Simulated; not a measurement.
# HfN: properties of a relaxed candidate

Aim: for this structure of HfN, compute bands, density of states and charges.

Computed with an electronic-structure code (DFT PBE, scalar-relativistic, plane waves, PAW, unless a step's input says otherwise).

### Step 1. The starting structure

It takes space group P-6m2 (No. 187, hexagonal). The conventional cell has a = 3.530 Å, b = 3.530 Å, c = 23.800 Å, α = 90.00°, β = 90.00°, γ = 120.00°. Around Hf (site symmetry -6m2) lie 3 N at 2.04 Å. N (site symmetry -6m2) has 3 Hf at 2.04 Å as nearest neighbours.

As a file:

```cif
data_structure
_symmetry_space_group_name_H-M 'P-6m2'
_symmetry_Int_Tables_number 187
_cell_length_a 3.5297
_cell_length_b 3.5297
_cell_length_c 23.8000
_cell_angle_alpha 90.000
_cell_angle_beta 90.000
_cell_angle_gamma 120.000
_cell_volume 256.79
loop_
_atom_site_label
_atom_site_type_symbol
_atom_site_symmetry_multiplicity
_atom_site_Wyckoff_symbol
_atom_site_fract_x
_atom_site_fract_y
_atom_site_fract_z
_atom_site_occupancy
Hf1 Hf 1 a 0.00000 0.00000 0.00000 1
N1 N 1 c 0.33333 0.66667 0.00000 1
```

The cell was relaxed beforehand at this level, from a generated guess; it is a trial structure. At a tolerance of 0.05 Å it has layer group p-6m2 (No. 78); it has 5.39 Å²/atom, an uncorrected energy of -0.48 eV/atom over the elements.

It is a sheet, periodic along a and b, with vacuum along c; volumes and pressures of the box carry no meaning, and space groups named for it are those of the box.

### Step 2. Bands, states and charges

The input, input.yaml:

```yaml
crystal:
  lattice:
    - [3.529700205, -2.2e-07, 0.0]
    - [-1.764849912, 3.0568101553, 0.0]
    - [0.0, 0.0, 23.8]
  atoms:
    - { symbol: Hf, position: [0.0, 0.0, 0.2941176471] }
    - { symbol: "N", position: [0.3333333333, 0.6666666667, 0.2941176471] }
  periodic: [true, true, false]
basis:
  ecutwfc: 420
kpoints:
  mp_grid: { grid: [18, 18, 1] }
  band_path:
    path:
      - [0.0, 0.0, 0.0]
      - [0.5, 0.0, 0.0]
      - [0.33333333, 0.33333333, 0.0]
      - [0.0, 0.0, 0.0]
    npoints: 14
hamiltonian:
  xc: pbe
scf:
  occupations: { method: gaussian, width: 0.1 }
  n_extra_bands: 6
output:
  forces: true
  stress: true
  eigenvalues: true
  populations: true
  dos: { projected: true, de: 0.02, nscf_kmesh: { grid: [22, 22, 1] } }
  bader: true
  write_density: true
  write_potential: true
  elf: true
  volumetric_format: npy
```

Command:

```console
> dft run input.yaml --threads 1 --pin off --max-ram 2048MiB --backend cpu --events-out ev --progress --plain --runs-dir out
```

Output:

```text
Warning: RAYON_NUM_THREADS=1 ignored (pool sized by the plan → 1); use --threads N
scf.n_extra_bands = 6 over 16 filled bands (N_el = 31.0): the run solves 22 bands
Engine: dft, x86_64-unknown-linux-gnu
Pseudopotentials: kind: paw
Pseudopotential: Hf, paw, valence charge 26, recommended cutoff 420 eV (normal), Hf.paw
Pseudopotential: N, paw, valence charge 5, recommended cutoff 420 eV (normal), N.paw
Functional definition: PBE
  parameter kappa = 0.804
  parameter beta = 0.06672455060314922
  exchange = pbe_x(kappa = kappa, mu = beta*pi^2/3)
  correlation = pbe_c(beta = beta)
Crystal: 2 atoms, lattice volume = 256.793 Å³
Basis set: ecut = 420 eV, 5005 PW (Γ), exchange–correlation on 48×48×320 points (8 copies of the dense FFT grid, shifted against one another)
Bands: 22, of which v1, the nominal top of the filled ones, is band 16 counted from 1 (15 counted from 0)
Symmetry: 12 space group operations
Space group: P-6m2 (ITA 187), of the structure as read, at distance tolerance 6.4e-5 Å
k-points: 37 of 324 (time reversal used)
Non-local potential: Hf, projectors of the file, l = 0: 3, l = 1: 2, l = 2: 2, l = 3: 3
Non-local potential: N, projectors of the file, l = 0: 2, l = 1: 2, l = 2: 1
PAW form: soft (Blöchl's): semilocal exchange-correlation on the pseudo side does not see the compensation charge
PAW one-centre angular grid: Hf, 590 points (default); XC on 64 Gauss nodes
PAW one-centre angular grid: N, 110 points (default); XC on 64 Gauss nodes
Initial density: superposition of atomic densities (neutral atoms: chi_scale 0, normalization atom), corrected by the library's trained network
Initial wavefunctions: pseudopotential atomic-orbital guess
Functional: x = pbe(κ = 0.804, μ = 0.2195149727645171), c = pbe(β = 0.06672455060314922)
SCF iter   1: F=—  HF=-16106.336334 eV  |F-HF|=—  |Δ(HF+E_count)|=         —  Δρ=2.35e-3  dr2=1.25e-2  ethr=1.77e-3  ⟨swp⟩=9.0  Hψ=5289  notcnv=0
preconditioner: auto → LDOS  [metal: Δε(μ)=0.014 eV  Ē_g=13.528 eV  σ=0.100 eV  W_gap=0.08  n_scr=14 (ndim 8)  ℏωp=11.1 eV  f_vac=0.789  D(μ)=1.88/eV (n_scr^D=8)  β→1.0]
SCF iter   2: F=—  HF=-16106.343733 eV  |F-HF|=—  |Δ(HF+E_count)|=   7.40e-3  Δρ=1.45e-3  dr2=4.58e-3  ethr=4.04e-5  ⟨swp⟩=3.1  Hψ=2133  notcnv=0  defer=50
SCF iter   3: F=—  HF=-16106.343632 eV  |F-HF|=—  |Δ(HF+E_count)|=   1.01e-4  Δρ=5.99e-4  dr2=1.06e-3  ethr=1.48e-5  ⟨swp⟩=2.7  Hψ=1414  notcnv=0  defer=50
SCF iter   4: F=—  HF=-16106.343587 eV  |F-HF|=—  |Δ(HF+E_count)|=   4.53e-5  Δρ=1.82e-4  dr2=9.25e-5  ethr=3.43e-6  ⟨swp⟩=2.8  Hψ=1327  notcnv=0  defer=50
SCF iter   5: F=—  HF=-16106.343566 eV  |F-HF|=—  |Δ(HF+E_count)|=   2.03e-5  Δρ=5.85e-5  dr2=8.01e-6  ethr=2.98e-7  ⟨swp⟩=3.4  Hψ=1813  notcnv=0  defer=50
SCF iter   6: F=—  HF=-16106.343567 eV  |F-HF|=—  |Δ(HF+E_count)|=   7.86e-7  Δρ=1.73e-5  dr2=1.13e-6  ethr=2.58e-8  ⟨swp⟩=2.7  Hψ=1530  notcnv=0  defer=50
SCF iter   7: F=-16106.343568 eV  HF=-16106.343568 eV  |F-HF|=5.57e-8  |Δ(HF+E_count)|=   5.51e-7  Δρ=3.26e-6  dr2=4.35e-8  ethr=3.23e-10  ⟨swp⟩=21.8  Hψ=9377  notcnv=0
SCF 1 converged in 7 iterations: F = -16106.343568 eV  dr2 = 4.35e-8
NSCF: frozen V_eff on 43 k-points
NSCF: frozen V_eff on 52 k-points
WARN: The input density's exchange-correlation potential varies sharply where the density is thin. Do not read a vacuum level from v_tot or v_xc, or from such a field of the output density. On a cell that repeats whose density bears no net charge and no dipole along the vacuum's axis use v_es (v_loc + v_h of the components); under efield.dipole_correction with no amplitude use v_es + v_field, which holds any external_charges[].barrier, or the levels of the report's work_function block, which leave it out; under a non-zero efield.amplitude the vacuum is tilted and has no level; on a cell that repeats and bears such a dipole with no correction it is tilted too, and efield.dipole_correction with no amplitude gives each side of its ramp a level where efield: is served; in a cell that repeats whose density bears a net charge (total_charge, or a fill off its count) it is curved and has none; of a slab under crystal.periodic whose density bears no net charge use v_es, which has a level on each side, short of where the two are joined; of another it falls or rises all the way out and has none; of a slab beside external_charges read slab_vacuum_level instead, which it has where they leave it neutral. The grid or the basis barely resolves most such structure, and the values can differ between equally converged runs; as a rule a tighter scf.convergence.dr2_threshold does not remove it. Where the density itself ripples (under the LDA too) a higher basis.ecutwfc lessens it. The files hold the spikes' plane waves up to the density's cutoff. Files: v_tot and the like, and their columns of v_z.tsv (output.write_potential); v_xc and the like, and their columns of v_comp_z.tsv (output.write_potential_components); where files of the output density stand in their place, no point of their own thin density is over the threshold below, and this is of outcome.potential() and, of a run that writes arrays (npy), the arrays of these names. Measured: with its Gaussian average of σ = 0.25 Å subtracted twice, the exchange-correlation potential is over 0.1 eV at 25 of the grid points where the equally averaged density (valence and model cores) is under 1e-3 e/Å³, and 0.123 eV at the most among them, at an averaged density of 1.3e-7 e/Å³. See output.write_potential in the manual, Limitations
SCF converged after 7 iterations
Free energy (F): -16106.343568 eV
Harris-Foulkes:  -16106.343568 eV  (|F-HF|=5.57e-8)
Internal energy: -16106.334403 eV  (E = F + TS)
E sigma→0 (E₀):  -16106.338985 eV
Entropy (-TS):   -0.009165 eV (-4.582 meV/atom)
Fermi energy:    -3.817084 eV
--- Per-component energies (eV) ---
  E_band       = -672.879149
  E_kinetic    = 551.414298
  E_local      = -49265.831209  (includes V_loc(G=0)·N_el)
  E_nonlocal   = -1197.543378
  E_hartree    = 24087.552367
  E_xc         = -358.060362
  E_vxc        = -339.649255  (∫ρ·V_xc dr)
  E_paw        = -7054.975609  (= ΣΔE_a)
  E_vpaw       = 1403.603411  (= ΣTr[D̂ρ^β])
  E_aug_tail   = 0.000094  (compensation charges beyond the density's cutoff)
  E_ewald      = 17131.109397
  E_smearing   = -0.009165  (= −TS)
  E_closure    = 0.000000  (closes the sum)
  Σ components = -16106.343568   (vs F -16106.343568, Δ=0.00e0)
--- Forces (eV/Å), atoms counted from 1 ---
  atom   1  Hf    -0.00000000     0.00000000    -0.00000000
  atom   2  N      0.00000000    -0.00000000     0.00000000
  max |Σ_I F_I| component: 5.55e-16 eV/Å
--- 2D stress c σ (N/m, compression-positive) ---
       -0.003753       0.000000       0.000000
       -0.000000      -0.003753       0.000000
        0.000000       0.000000       0.000000
  P = ½ c Tr σ = -0.0038 N/m
--- Band table (eV; the first three rows and the last of 37) ---
  k-point 0: bands = ["-66.8350", "-35.6738", "-35.4127", "-35.4127", "-19.4565", "-16.8100", "-16.7893", "-16.7893", "-16.7532", "-16.7532", "-16.6246", "-16.4994", "-9.3909", "-9.3909", "-7.3860", "-5.0788", "-1.6919 (-1.6920°)", "-1.4475 (-1.4475°)", "-1.4475 (-1.4475°)", "-1.0007 (-1.0007°)", "-0.3321", "0.2726"]
  k-point 1: bands = ["-66.8347", "-35.6729", "-35.4241", "-35.4152", "-19.4198", "-16.8095", "-16.7896", "-16.7891", "-16.7534", "-16.7529", "-16.6259", "-16.4986", "-9.4229", "-9.3379", "-7.4126", "-5.0311", "-1.6847 (-1.6848°)", "-1.4708 (-1.4708°)", "-1.3851 (-1.3851°)", "-0.8818 (-0.8818°)", "-0.2860", "0.3168"]
  k-point 2: bands = ["-66.8336", "-35.6701", "-35.4566", "-35.4223", "-19.3140", "-16.8080", "-16.7905", "-16.7885", "-16.7540", "-16.7521", "-16.6298", "-16.4968", "-9.5020", "-9.1820", "-7.4874", "-4.8964", "-1.6475 (-1.6475°)", "-1.5368 (-1.5368°)", "-1.2269 (-1.2270°)", "-0.5512 (-0.5512°)", "-0.1435", "0.4512"]
  k-point 36: bands = ["-66.8218", "-35.7208", "-35.6379", "-35.6052", "-18.0570", "-16.8073", "-16.7881", "-16.7583", "-16.7476", "-16.7089", "-16.6532", "-16.6361", "-8.7207", "-8.0488", "-7.0352", "-4.1044", "-3.7742", "-3.0135", "0.8831", "1.4002", "1.4326", "2.8976"]
  ° read free of the cell's end (the report's vacuum.weakly_bound_levels)
--- Löwdin populations: 2 sites ---
  site symbol       q [e]
     0     Hf     25.1630
     1      N      5.7673
  spilling = 0.002249 (of n_electrons = 31.000000)
--- Bader charges: 2 sites ---
  site symbol  charge [e]  shift [e]
     0     Hf      1.8689     0.0056
     1      N     -1.8689     0.0056
  estimated error of the sums over rays = 6.9e-4 e
```

It took 1.7 min on 1 thread of AMD EPYC 7R43 (Zen 3), shared host; peak memory 0.61 GiB.

Site by site:

```csv
atom,Löwdin electrons,Bader charge (e),Bader volume (Å³)
Hf1,25.16,+1.87,26.5
N2,5.77,-1.87,26.3
```

bands.tsv at the labelled points (eV, zero at the Fermi level; the bands nearest the Fermi level):

```tsv
point	band 13	band 14	band 15	band 16	band 17	band 18	band 19	band 20
Γ	-5.57	-5.57	-3.57	-1.26	2.12	2.37	2.37	2.82
M	-5.36	-4.30	-3.29	0.46	1.32	1.68	2.20	4.46
K	-4.90	-4.23	-3.22	-0.29	0.04	0.80	4.70	5.22
Γ	-5.57	-5.57	-3.57	-1.26	2.12	2.37	2.37	2.82
```

Counts of states by energy window (eV from the Fermi level), total and by projection:

| from | to | total | Hf 6s | Hf 5d | N 2p |
| --- | --- | --- | --- | --- | --- |
| -5 | -4 | 2.06 | 0.01 | 0.68 | 1.34 |
| -4 | -3 | 1.74 | 0.00 | 0.25 | 1.39 |
| -3 | -2 | 0.00 | 0.00 | 0.00 | 0.00 |
| -2 | -1 | 0.13 | 0.08 | 0.05 | 0.00 |
| -1 | 0 | 0.86 | 0.33 | 0.50 | 0.02 |
| 0 | 1 | 2.07 | 0.26 | 1.71 | 0.05 |
| 1 | 2 | 1.61 | 0.06 | 1.33 | 0.10 |
| 2 | 3 | 2.11 | 0.01 | 1.11 | 0.24 |
| 3 | 4 | 2.04 | 0.06 | 0.76 | 0.31 |

The solved bands begin to run out at 4.1 eV, so nothing above is shown.

Below -5 eV lie 26 or so more states.

Density in a lattice plane of the grid's cell (edges 3.53 and 3.53 Å, at 0.294 of the third edge), which holds Hf and N.

Values in e/Å³, 12 rows by 12 columns:
```
24.16 12.10  2.98  0.91  0.76  0.94  0.93  0.73  0.75  3.05 11.02 22.87
 8.03  2.98  0.94  1.11  1.82  2.23  1.82  1.11  0.94  2.98  8.03 11.26
 1.76  0.91  1.11  2.38  3.43  3.43  2.32  1.10  0.75  1.55  3.02  3.10
 0.42  0.76  1.82  3.43  3.56  3.43  1.82  0.76  0.42  0.49  0.59  0.49
 0.38  0.94  2.23  3.43  3.43  2.28  0.93  0.40  0.21  0.18  0.18  0.22
 0.39  0.93  1.82  2.32  1.82  0.93  0.39  0.19  0.11  0.09  0.11  0.19
 0.38  0.73  1.11  1.10  0.76  0.40  0.19  0.11  0.08  0.08  0.11  0.19
 0.42  0.75  0.94  0.75  0.42  0.21  0.11  0.08  0.07  0.08  0.11  0.21
 1.76  3.05  2.98  1.55  0.49  0.18  0.09  0.08  0.08  0.10  0.18  0.63
 8.03 11.02  8.03  3.02  0.59  0.18  0.11  0.11  0.11  0.18  0.59  3.02
24.16 22.87 11.26  3.10  0.49  0.22  0.19  0.19  0.21  0.63  3.02 12.31
35.42 24.16  8.03  1.76  0.42  0.38  0.39  0.38  0.42  1.76  8.03 24.16
```
Columns run along the first of these edges and rows up along the second, over one cell in 12 and 12 even steps from the bottom left corner. Atoms in the plane (fractional): Hf at (1.00, 1.00), N at (0.33, 0.67).

ELF in the same plane.

Ten even steps from '0' (0.07) to '9' (0.85):
```
999974224789986412579999
998742358999997423579999
986424689999997523579999
753347898778997523579998
433479874457997422467776
125798630147997411245442
257997410258996311112111
479997422589986310000012
789998767899975200000024
789999999998764200000246
788999999876542100001246
455666665543321100011234
223333322211110000001111
122332211000000000000001
455555431000000000000123
788887642000001100001356
999999752000122100013689
999999751001333200137899
999998631124554211358999
899997421357775312479999
```
Columns run along the first of these edges and rows up along the second, over one cell in 24 and 20 even steps from the bottom left corner. Atoms in the plane (fractional): Hf at (1.00, 1.00), N at (0.33, 0.67).

Both are smooth fields of the valence electrons: close to the nuclei they are not physical.

Outside the cores ELF peaks at 0.84 beside N, off the lines to its neighbours, 0.7 Å from N; 0.83 in the shell around N, 0.7 Å from N; 0.58 outside the outer layer, 2.0 Å from Hf.

### Step 3. Changing settings: symmetry.detect false, hubbard.sites [{species: Hf, l: d, u_eff: 1.0}], hubbard.double_counting amf, dr2_threshold 1.0e-08

The input, input.yaml:

```yaml
crystal:
  lattice:
    - [3.529700205, -2.2e-07, 0.0]
    - [-1.764849912, 3.0568101553, 0.0]
    - [0.0, 0.0, 23.8]
  atoms:
    - { symbol: Hf, position: [0.0, 0.0, 0.2941176471] }
    - { symbol: "N", position: [0.3333333333, 0.6666666667, 0.2941176471] }
  periodic: [true, true, false]
  symmetry: { detect: false }
basis:
  ecutwfc: 420
kpoints:
  mp_grid: { grid: [18, 18, 1] }
hamiltonian:
  xc: pbe
  hubbard: { sites: [{ species: Hf, l: d, u_eff: 1.0 }], double_counting: amf }
scf:
  occupations: { method: gaussian, width: 0.1 }
  convergence: { dr2_threshold: 1.0e-08 }
output:
  forces: true
  eigenvalues: true
  stress: true
```

Command:

```console
> dft run input.yaml --threads 1 --pin off --max-ram 2048MiB --backend cpu --events-out ev --progress --plain --runs-dir out
```

Output, shortened:

```text
Warning: output.stress: scf.convergence.dr2_threshold = 1e-8 eV is looser than the 2e-10 eV advised for a printed stress (1e-10 eV for each atom of the cell: 2). What an SCF threshold leaves in a stress goes as its square root, and in the free energy as the threshold itself, and one [...]
Warning: RAYON_NUM_THREADS=1 ignored (pool sized by the plan → 1); use --threads N
Hf: projections on atomic orbitals take those of the free atom [Kr 4d10] 4f14 5s2 5p6 5d2 6s2, of charge +0.00 (hamiltonian.pseudopotentials.projection_atoms); the dataset's partial waves leave at most 4.9e-5 of an orbital's norm unspanned inside its sphere
N: projections on atomic orbitals take those of the free atom [He] 2s2 2p3, of charge +0.00 (hamiltonian.pseudopotentials.projection_atoms); the dataset's partial waves leave at most 9.3e-9 of an orbital's norm unspanned inside its sphere
[...]
Pseudopotentials: kind: paw
Pseudopotential: Hf, paw, valence charge 26, recommended cutoff 420 eV (normal), Hf.paw
[...]
Symmetry: 1 space group operations
k-points: 164 of 324 (time reversal used)
[...]
SCF iter   1: F=—  HF=-16110.696245 eV  |F-HF|=—  |Δ(HF+E_count)|=         —  Δρ=6.66e-2  dr2=1.66e1  ethr=3.10e-3  ⟨swp⟩=9.3  Hψ=21083  notcnv=0
[...]
SCF iter  13: F=-16106.369652 eV  HF=-16106.369652 eV  |F-HF|=5.96e-8  |Δ(HF+E_count)|=   1.27e-7  Δρ=1.59e-6  dr2=2.89e-9  ethr=3.23e-11  ⟨swp⟩=12.2  Hψ=24251  notcnv=0
[...]
SCF converged after 13 iterations
Free energy (F): -16106.369652 eV
[...]
E sigma→0 (E₀):  -16106.365359 eV
Entropy (-TS):   -0.008586 eV (-4.293 meV/atom)
Fermi energy:    -3.845847 eV
[...]
DFT+U double counting: amf (around mean field; hamiltonian.hubbard.double_counting)
--- Forces (eV/Å), atoms counted from 1 ---
  atom   1  Hf    -0.00000005     0.00000009     0.00000036
  atom   2  N      0.00000017    -0.00000034     0.00000100
[...]
--- 2D stress c σ (N/m, compression-positive) ---
       -0.066550      -0.000000       0.000000
       -0.000000      -0.066550       0.000000
        0.000000       0.000000       0.000000
  P = ½ c Tr σ = -0.0665 N/m
--- Band table (eV; the first three rows and the last of 164) ---
[... band rows left out ...]
[...]
  the weakly bound empty levels are not read free of the cell's end (hubbard_term)
Occupation matrices written to <dir>
```

Run time: 2.1 min. Hardware: 1 thread of AMD EPYC 7R43 (Zen 3), shared host; peak memory 1.2 GiB.

```csv
run,ending,energy change,gap (eV),force (eV/Å),cycles,time
step 2,converged,0,0.00,0.00,7,1.7 min
variant,converged,-13.0 meV/atom (U changed: no physical gain or loss),0.00,0.00,13,2.1 min
```

Changing the use of symmetry, Hubbard U and convergence setting moves the energy by -13.0 meV/atom. The U term adds an energy of its own, so the shift says nothing about which run is better.

### Step 4. What came out

| quantity | value |
| --- | --- |
| gap | none (metal) |
| states at the Fermi level | 1.53 per eV per cell |
| Bader charges | Hf +1.87, N -1.87 e |

What this shows: There is no gap at this level. Of the projected weight within 0.25 eV of the Fermi level, the largest part is Hf 5d (77 %). Bader charges reach 1.9 e, so charge transfer in this metal is strong. These runs have no spin-orbit coupling; with Hf it would split and shift bands. The final runs have no spin polarisation, so no magnetic state was tried and one may lie lower.
